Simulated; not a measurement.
Method: DFT PBE, scalar-relativistic, plane waves, PAW. Cutoff 420 eV, Γ-centred meshes of about 0.25 Å⁻¹ or finer for metals and 0.3 Å⁻¹ for insulators (2π included), Gaussian smearing. No spin polarisation.

These are static total energies at zero pressure.

Two forms of ZrInSe₃ were relaxed alike.

A.

Space group Cmcm (No. 63). a = 3.804 Å, b = 13.065 Å, c = 10.171 Å, α = 90.00°, β = 90.00°, γ = 90.00°
```json
{"atom": "Zr", "site": "4a", "symmetry": "2/m..", "x": "0.0000", "y": "0.0000", "z": "0.5000"}
{"atom": "In", "site": "4c", "symmetry": "m2m", "x": "0.5000", "y": "0.2384", "z": "0.2500"}
{"atom": "Se", "site": "4c", "symmetry": "m2m", "x": "0.0000", "y": "0.0765", "z": "0.2500"}
{"atom": "Se", "site": "8f", "symmetry": "m..", "x": "0.0000", "y": "0.3629", "z": "0.4403"}
```

B.

Space group R3m:H (No. 160). a = 3.867 Å, b = 3.867 Å, c = 30.987 Å, α = 90.00°, β = 90.00°, γ = 120.00°
| atom | site | symmetry | x | y | z |
| --- | --- | --- | --- | --- | --- |
| Zr | 3a | 3m | 0.3333 | 0.6667 | 0.2844 |
| In | 3a | 3m | 0.6667 | 0.3333 | 0.1553 |
| Se | 3a | 3m | 0.0000 | 0.0000 | 0.0002 |
| Se | 3a | 3m | 0.0000 | 0.0000 | 0.2301 |
| Se | 3a | 3m | 0.3333 | 0.6667 | 0.1098 |

Task: Which would you expect to be lower, and how large is the difference?

Result: B is lower, by 27 meV/atom. A has space group Cmcm (No. 63), 25.3 Å³/atom and no gap on its mesh; B has Zr and In ordered on tetradymite sites, space group R3m (No. 160), 26.8 Å³/atom and no gap. Counting Se atoms around In and Zr (those within 1.25 times the shortest such distance or 1.15 times the sum of covalent radii; a plus sign parts nearer from farther groups), A has Zr 6, In 2+6 and B has Zr 6, In 3+3. Both come from trial cells of a structure search, whose lowest cell (ilmenite type, R-3, 26.9 Å³/atom) lies 23 meV/atom below the lower of the two.

For metals, differences of a few meV/atom aren't resolved. No dispersion correction is applied, so the spacing and binding between layers, chains or molecules are poorly described (R3m), and this can change margins and order among such cells. In R3m an odd number of electrons in the primitive cell allows no gap without spin; a larger cell or a magnetic state could open one. Trial moments fell under 0.15 μB along the way in R3m; another start might hold them. Cells relaxed within their symmetry can be saddle points. Some types were kept out of the candidates beforehand, so the set may lack a known form.

Wall times, where recorded: PBE single point (5 atoms), 2.7 min on one thread; PBE cell relaxation (3 runs, 5 to 10 atoms), 82 s to 15 min each on 1 to 4 threads. They ran on Intel Xeon at 2.5 GHz (Skylake/Cascade Lake). Launch command of the longest: `dft run input.yaml --threads 1 --pin off --max-ram 2560MiB --backend cpu --events-out ev --progress --plain --runs-dir out`. Each time covers all that its run computed. The hosts were shared, and the program was a development build.
